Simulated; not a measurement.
All numbers below come from an electronic-structure code, DFT PBE, scalar-relativistic, plane waves, PAW. Settings: cutoff 420 eV, Γ-centred meshes spaced at most about 0.3 Å⁻¹, and about 0.25 Å⁻¹ or finer for metals (2π included), Gaussian smearing. No spin polarisation in the final relaxations.

These are static total energies at zero pressure.

Two forms of ZnInO were relaxed alike.

A.

Space group P4/nmm:1 (No. 129). a = 3.006 Å, b = 3.006 Å, c = 11.005 Å, α = 90.00°, β = 90.00°, γ = 90.00°
```
atom  site  symmetry       x       y       z
  Zn    2c       4mm  0.0000  0.5000  0.4014
  In    2c       4mm  0.0000  0.5000  0.8688
   O    2c       4mm  0.0000  0.5000  0.6007
```

B.

Space group Cmcm (No. 63). a = 6.281 Å, b = 5.820 Å, c = 6.189 Å, α = 90.00°, β = 90.00°, γ = 90.00°
```json
{"atom": "Zn", "site": "4c", "symmetry": "m2m", "x": "0.5000", "y": "0.2774", "z": "0.2500"}
{"atom": "In", "site": "4c", "symmetry": "m2m", "x": "0.5000", "y": "0.7972", "z": "0.2500"}
{"atom": "O", "site": "4a", "symmetry": "2/m..", "x": "0.0000", "y": "0.0000", "z": "0.0000"}
```

**Question.** Which is lower in energy, and by how much?

**Answer.** A is lower, by 244 meV/atom. A has space group P4/nmm (No. 129), 16.6 Å³/atom and no gap on its mesh; B has space group Cmcm (No. 63), 18.9 Å³/atom and no gap. Counting O atoms around In and Zn (those within 1.25 times the shortest such distance or 1.15 times the sum of covalent radii, 1.27 where that leaves under three; the shortest distance is added where it exceeds 1.18 times the sum of covalent radii), A has Zn 5, In 1 from 2.9 Å and B has Zn 2, In 2. The denser one is the lower, and pressure would at first widen the difference. Both come from invented guesses.

Cells relaxed within their symmetry can be saddle points.

Of two of the runs behind this (PBE cell relaxation; inputs of 6 atoms), the shorter needed 4.1 min of wall time and the longer 4.2 min, on one thread of Intel Xeon at 2.5 GHz (Skylake/Cascade Lake). Launch command: `dft run input.yaml --threads 1 --pin off --max-ram 2560MiB --backend cpu --events-out ev --progress --plain --runs-dir out`. The hosts were shared, and the program was a development build.
